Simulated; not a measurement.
Method: DFT PBE, scalar-relativistic, plane waves, PAW. All cells share a 420 eV cutoff and Γ-centred k meshes spaced at most about 0.3 Å⁻¹ (about 0.25 or finer for metals, 2π included). No spin polarisation.

All energies are static (0 K, no zero-point motion).

Two relaxed structures of Hf₂BeCN₂:

1.

```yaml
crystal:
  lattice:
    - [-2.29920, 2.29920, 3.15319]
    - [2.29920, -2.29920, 3.15319]
    - [2.29920, 2.29920, -3.15319]
  atoms:
    - { symbol: Hf, position: [0.25000, 0.75000, 0.50000] }
    - { symbol: Hf, position: [0.75000, 0.25000, 0.50000] }
    - { symbol: Be, position: [0.00000, 0.00000, 0.00000] }
    - { symbol: C, position: [0.50000, 0.50000, 0.00000] }
    - { symbol: N, position: [0.71335, 0.71335, 0.00000] }
    - { symbol: N, position: [0.28665, 0.28665, 0.00000] }
```

2.

```yaml
crystal:
  lattice:
    - [3.40493, 0.00000, 0.00000]
    - [0.00000, 3.40493, 0.00000]
    - [0.00000, 0.00000, 5.68269]
  atoms:
    - { symbol: Hf, position: [0.00000, 0.00000, 0.24948] }
    - { symbol: Hf, position: [0.00000, 0.00000, 0.75052] }
    - { symbol: Be, position: [0.50000, 0.50000, 0.00000] }
    - { symbol: C, position: [0.50000, 0.50000, 0.50000] }
    - { symbol: N, position: [0.00000, 0.50000, 0.00000] }
    - { symbol: N, position: [0.50000, 0.00000, 0.00000] }
```

Problem. Which form is favoured at zero pressure, and by what margin per atom?

Solution. Cell 2 is lower, by 0.36 eV/atom. Cell 1 has space group I4/mmm (No. 139), 11.1 Å³/atom and no gap on its mesh; cell 2 has space group P4/mmm (No. 123), 11.0 Å³/atom and no gap. Counting C or N atoms around Be and Hf (for each partner element, those within 1.25 times its shortest distance or 1.15 times the sum of covalent radii, where it is the nearest in units of that sum or under 1.3; a plus sign parts groups by distance over the sum of covalent radii), cell 1 has Hf 4+4, Be 2 and cell 2 has Hf 4+4, Be 4. Both come from invented guesses.

Spin–orbit coupling, which can matter for Hf, is left out. Cells relaxed within their symmetry can be saddle points.
